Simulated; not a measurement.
# GdIn (CsCl type): zero-pressure volume and bulk modulus with PBEsol

The task here is to estimate one member of a computed series from the others.

Program: an electronic-structure code. Level of theory: DFT PBEsol with U = 6 eV on Gd 4f, scalar-relativistic, plane waves, PAW. These are calculated values, not measurements.

2 further runs of the same task are left out: 1 that didn't finish, 1 set aside as unsound or not needed.

## The system as given

The structure is cubic, space group Pm-3m (No. 221). The conventional cell has a = 3.830 Å, b = 3.830 Å, c = 3.830 Å, α = 90.00°, β = 90.00°, γ = 90.00°. Around Gd (site symmetry m-3m) lie 8 In at 3.32 Å. Around In (site symmetry m-3m) lie 8 Gd at 3.32 Å.

Structure file:

```cif
data_structure
_symmetry_space_group_name_H-M 'P 1'
_symmetry_Int_Tables_number 1
_cell_length_a 3.8300
_cell_length_b 3.8300
_cell_length_c 3.8300
_cell_angle_alpha 90.000
_cell_angle_beta 90.000
_cell_angle_gamma 90.000
_cell_volume 56.18
loop_
_atom_site_label
_atom_site_type_symbol
_atom_site_fract_x
_atom_site_fract_y
_atom_site_fract_z
_atom_site_occupancy
Gd1 Gd 0.00000 0.00000 0.00000 1
In1 In 0.50000 0.50000 0.50000 1
```

An earlier run on this cell at PBE+U (U_eff = 6 eV on Gd 4f) gave -0.67 GPa at 28.091 Å³/atom (8×8×8 mesh), metallic, moments in the atoms' spheres Gd 7.24 μB.

Set-up of the first run:

input.yaml

```yaml
crystal:
  lattice:
    - [3.829998023, 0.0, 0.0]
    - [0.0, 3.829998023, 0.0]
    - [0.0, 0.0, 3.829998023]
  atoms:
    - { symbol: Gd, position: [0.0, 0.0, 0.0], spin: 7.96 }
    - { symbol: In, position: [0.5, 0.5, 0.5] }
basis:
  ecutwfc: 420
  ecutrho_ratio: 4
kpoints:
  mp_grid: { grid: [8, 8, 8] }
hamiltonian:
  xc: pbesol
  hubbard: { sites: [{ species: Gd, l: f, u_eff: 6.0 }] }
scf:
  occupations: { method: gaussian, width: 0.05 }
  lower_state_search: "off"
output:
  forces: true
  stress: true
  eigenvalues: true
  populations: true
  hubbard: { sites: [{ species: Gd, l: f }] }
magnetization:
  spin_polarized: true
checkpoint:
  read: start.run
  write: ck
  compress: false
  write_wavefunctions: false
  write_every: 100000
```

start.run holds the state of a PBE+U run on this cell.

On the command line:

```sh
> dft run input.yaml --threads 4 --pin off --max-ram 6144MiB --backend cpu --events-out ev --progress --plain --runs-dir out
```

Among the steps run: At the given cell; Stepping to 27.421 Å³/atom; Stepping to 26.274 Å³/atom; Stepping to 26.224 Å³/atom; Volume × 0.98 of the new zero; Volume × 1.02 of the new zero; Volume × 0.96 of the new zero; Volume × 1.04 of the new zero.

One table of the session follows, with a row left open; its other results are not shown here.

It belongs to the step «Energy and pressure against volume». 

| volume (Å³/atom) | energy (meV/atom) | pressure (GPa) |
| --- | --- | --- |
| 25.175 | 8.73 | 2.77 |
| 25.699 | ? | ? |
| 26.224 | 0.00 | 0.00 |
| 26.748 | 1.92 | -1.13 |
| 27.273 | 7.29 | -2.13 |

**Question.** Estimate the row for volume (Å³/atom) = 25.699.

Worked estimate for «energy (meV/atom)». A straight line through the neighbours (25.175, 8.73) and (26.224, 0.00) gives 8.73 + (0.00 − 8.73) × (25.699 − 25.175) / (26.224 − 25.175) = 4.37; a parabola fitted to 3 rows on both sides gives 2.27.

The run gave: energy (meV/atom): 2.07; pressure (GPa): 1.31. In «energy (meV/atom)» the line misses by +2.30 and the parabola by +0.20.

To keep in mind: Warnings in the runs' records: filled band counts differ across k points.

Wall time of the runs with 2 atoms in the input, where recorded: PBE+U single point, 4.7 s; PBEsol+U single point (8 runs), 5.5 to 9.4 s each. They ran on 4 threads of Intel Xeon Platinum 8259CL (Skylake/Cascade Lake). Each time covers all that its run computed. The hosts were shared, and the program was a development build.
